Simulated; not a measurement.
## Band table of MgO (rocksalt type)

```yaml
crystal:
  lattice:
    - [0.00000, 2.03717, 2.03717]
    - [2.03717, 0.00000, 2.03717]
    - [2.03717, 2.03717, 0.00000]
  atoms:
    - { symbol: Mg, position: [0.00000, 0.00000, 0.00000] }
    - { symbol: O, position: [0.50000, 0.50000, 0.50000] }
```

The cell comes from a relaxation on PAW files under the same functional, begun from a prototype that needn't be the stable phase.

Computed with an electronic-structure code; functional LDA, scalar-relativistic. Settings: a Γ-centred 15×15×15 k mesh, Fermi–Dirac smearing of 0.05 eV, no spin polarisation. Methods: LAPW: all electrons, basis error target 1 meV/atom.

This run: volume at 0.94 of the series' base cell.

Path points, in fractions of the reciprocal vectors: Γ (0.000, 0.000, 0.000), X (0.500, 0.000, 0.500), U (0.625, 0.250, 0.625), K (0.375, 0.375, 0.750), L (0.500, 0.500, 0.500), W (0.500, 0.250, 0.750). The distance column jumps between branches of the path. Levels in eV from the valence-band top; bands 6 to 10, counted from the lowest band of the run. The gap is 5.69 eV, the pressure 12.43 GPa.

```
# k(1/Å) point b6 b7 b8 b9 b10
0.000 Γ -17.55 0.00 0.00 0.00 5.69
0.193 - -17.48 -0.32 -0.07 -0.07 6.03
0.386 - -17.27 -1.08 -0.27 -0.27 6.88
0.578 - -16.97 -1.99 -0.54 -0.54 7.94
0.771 - -16.60 -2.86 -0.83 -0.83 9.02
0.964 - -16.23 -3.58 -1.11 -1.11 9.98
1.157 - -15.92 -4.11 -1.32 -1.32 9.54
1.349 - -15.70 -4.43 -1.46 -1.46 9.13
1.542 X -15.63 -4.54 -1.51 -1.51 9.00
1.610 - -15.63 -4.53 -1.54 -1.50 9.03
1.678 - -15.62 -4.50 -1.65 -1.49 9.14
1.747 - -15.61 -4.45 -1.81 -1.48 9.31
1.815 - -15.60 -4.37 -2.02 -1.45 9.51
1.883 - -15.59 -4.28 -2.26 -1.42 9.72
1.951 - -15.58 -4.18 -2.52 -1.39 9.94
2.019 - -15.58 -4.05 -2.79 -1.35 10.16
2.087 U -15.58 -3.90 -3.04 -1.30 10.36
3.032 K -15.58 -3.90 -3.04 -1.30 10.36
3.236 - -15.63 -3.66 -3.37 -1.13 10.77
3.441 - -15.81 -3.93 -2.73 -0.93 10.67
3.645 - -16.11 -3.76 -2.03 -0.71 10.01
3.850 - -16.50 -3.20 -1.35 -0.49 9.06
4.054 - -16.90 -2.33 -0.76 -0.29 8.00
4.258 - -17.24 -1.31 -0.34 -0.13 6.95
4.463 - -17.47 -0.40 -0.08 -0.03 6.07
4.667 Γ -17.55 0.00 0.00 0.00 5.69
4.834 - -17.49 -0.28 -0.03 -0.03 5.95
5.001 - -17.34 -1.00 -0.12 -0.12 6.58
5.168 - -17.10 -1.92 -0.26 -0.26 7.31
5.335 - -16.79 -2.88 -0.41 -0.41 7.93
5.502 - -16.47 -3.78 -0.56 -0.56 8.28
5.669 - -16.17 -4.50 -0.68 -0.68 8.39
5.836 - -15.95 -4.98 -0.76 -0.76 8.39
6.003 L -15.87 -5.15 -0.79 -0.79 8.38
6.139 - -15.86 -5.11 -0.91 -0.81 8.54
6.276 - -15.83 -4.97 -1.24 -0.87 8.95
6.412 - -15.77 -4.75 -1.70 -0.98 9.54
6.548 - -15.71 -4.47 -2.19 -1.14 10.22
6.684 - -15.64 -4.13 -2.64 -1.37 10.90
6.821 - -15.59 -3.77 -3.00 -1.63 11.50
6.957 - -15.55 -3.46 -3.23 -1.88 11.95
7.093 W -15.53 -3.31 -3.31 -2.00 12.13
7.190 - -15.54 -3.58 -3.02 -1.98 11.63
7.286 - -15.55 -3.83 -2.72 -1.93 11.10
7.383 - -15.56 -4.04 -2.42 -1.85 10.58
7.479 - -15.58 -4.21 -2.14 -1.76 10.07
7.575 - -15.60 -4.35 -1.88 -1.66 9.64
7.672 - -15.61 -4.46 -1.68 -1.58 9.29
7.768 - -15.62 -4.52 -1.55 -1.53 9.07
7.864 X -15.63 -4.54 -1.51 -1.51 9.00
```

Timing: the run behind this (2 atoms in its input) needed 11 s of wall time on one thread of Arm Neoverse V2, with a peak memory of 0.35 GiB. Launch command: `dft run input.yaml --threads 1 --pin off --max-ram 2048MiB --backend cpu --events-out ev --progress --plain --runs-dir out`. The host was shared with other jobs. The program was a development build.
